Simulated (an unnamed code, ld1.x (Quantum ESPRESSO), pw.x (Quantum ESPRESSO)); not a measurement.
## osmium: does the TM potential hold in the solid?

ld1.x (Quantum ESPRESSO) 7.5 input, shortened:

```
&input
   title='Os', zed=76., rel=1, dft='PBE', iswitch=3,
   config='[Xe] 4f14 5d6 6s2 6p0'
 /
 &inputp
   pseudotype=2, tm=.true., lloc=0,
   nlcc=.false.
 /
3
6P  2  1   0.00   0.00  2.80  2.80  0.0
5D  3  2   6.00   0.00  1.90  1.90  0.0
6S  1  0   2.00   0.00  2.25  2.25  0.0
 &test
   configts(1)='5d6 6s2 6p0'
 /
```

Crystal test: sc Os in pw.x 7.5, no spin, 13³ k-points, Fermi–Dirac smearing 0.01 Ry, cutoffs 55/220 Ry. The reference is all-electron LAPW (unnamed code) with the same functional, mesh and smearing; V0 and B0 come from Birch–Murnaghan fits to the pressures at five volumes. Errors are pseudo minus all-electron; Δ is the rms difference of the E(V) curves that follow from these fits, minima aligned, over ±6 % about the mean V0. Mesh and smearing are coarse, so the numbers serve the comparison and aren't converged zero-temperature values; the lattice is a test structure that the element need not adopt.

All-electron: a0 = 2.558 Å (V0 = 16.75 Å³/atom), B0 = 267.5 GPa.

Question: How far does the potential miss the all-electron equation of state?

Answer: mean pressure error (GPa): +11.96; a0 (Å): 2.594; a0 error (%): +1.39; B0 error (%): -3.3; Δ (meV/atom): 40.9. The largest radius (2.80 bohr) exceeds half the bond length (2.42 bohr), so the spheres overlap, which is one possible source of error among others. This is a poor potential for the solid.

| V (Å³/atom) | P all-electron (GPa) | P pseudo (GPa) |
| --- | --- | --- |
| 15.904 | 15.62 | 30.00 |
| 16.322 | 7.31 | 20.35 |
| 16.741 | 0.11 | 11.94 |
| 17.160 | -6.14 | 4.61 |
| 17.578 | -11.55 | -1.77 |

Question: At the middle volume, how do free energy and pressure move when the wave cutoff is lowered (ecutrho kept at four times it)?

Answer:

```csv
cutoff (Ry),shift of F (meV/atom),shift of P (GPa)
25,+2142.8,-88.70
33,+180.0,-12.72
44,+2.1,-0.02
```

Input at the middle volume:

```
&control
  calculation='scf', prefix='x', pseudo_dir='./', outdir='./tmp', tstress=.true., disk_io='none'
/
&system
  ibrav=0, nat=1, ntyp=1, ecutwfc=55, ecutrho=220, nbnd=11,
  occupations='smearing', smearing='fd', degauss=0.01
/
&electrons
  conv_thr=1e-09, mixing_beta=0.4, electron_maxstep=70
/
ATOMIC_SPECIES
Os 1.0 Os.UPF
CELL_PARAMETERS angstrom
  2.55815663 0.00000000 0.00000000
  0.00000000 2.55815663 0.00000000
  0.00000000 0.00000000 2.55815663
ATOMIC_POSITIONS crystal
Os 0.0000 0.0000 0.0000
K_POINTS automatic
13 13 13 0 0 0
```

```bash
pw.x < Os.scf.in > Os.scf.out
```

Lines of the output:

```
Message from routine setup:
     using ibrav=0 with symmetry is DISCOURAGED, use correct ibrav instead
     lattice parameter (alat)  =       4.8342  a.u.
     unit-cell volume          =     112.9739 (a.u.)^3
     number of electrons       =         8.00
     number of Kohn-Sham states=           11
     kinetic-energy cutoff     =      55.0000  Ry
     charge density cutoff     =     220.0000  Ry
     scf convergence threshold =      1.0E-09
     Exchange-correlation= PBE
     number of k points=    84  Fermi-Dirac smearing, width (Ry)=  0.0100
     iteration #  1     ecut=    55.00 Ry     beta= 0.40
     total energy              =     -30.45213842 Ry
     estimated scf accuracy    <       0.00590877 Ry
     iteration #  2     ecut=    55.00 Ry     beta= 0.40
     total energy              =     -30.45227391 Ry
     estimated scf accuracy    <       0.00113709 Ry
     iteration #  3     ecut=    55.00 Ry     beta= 0.40
     total energy              =     -30.45234794 Ry
     estimated scf accuracy    <       0.00010078 Ry
     iteration #  4     ecut=    55.00 Ry     beta= 0.40
     total energy              =     -30.45235135 Ry
     estimated scf accuracy    <       0.00000053 Ry
     iteration #  5     ecut=    55.00 Ry     beta= 0.40
     total energy              =     -30.45235145 Ry
     estimated scf accuracy    <       0.00000015 Ry
     iteration #  6     ecut=    55.00 Ry     beta= 0.40
     the Fermi energy is    15.5351 ev
!    total energy              =     -30.45235146 Ry
     estimated scf accuracy    <          3.1E-10 Ry
     smearing contrib. (-TS)   =      -0.00632076 Ry
     The total energy is F=E-TS. E is the sum of the following terms:
     one-electron contribution =      11.54443710 Ry
     hartree contribution      =       1.86365753 Ry
     xc contribution           =      -6.29124836 Ry
     ewald contribution        =     -37.56287698 Ry
     convergence has been achieved in   6 iterations
          total   stress  (Ry/bohr**3)                   (kbar)     P=      119.38
     Message from routine punch:
     Nothing written, as per user request (disk_io='none')
```

The run at the middle volume (84 k-points, 6 iterations) took about 5.9 s on one core of a shared host (Neoverse-V1, 32 threads, 247 GiB, load 40).
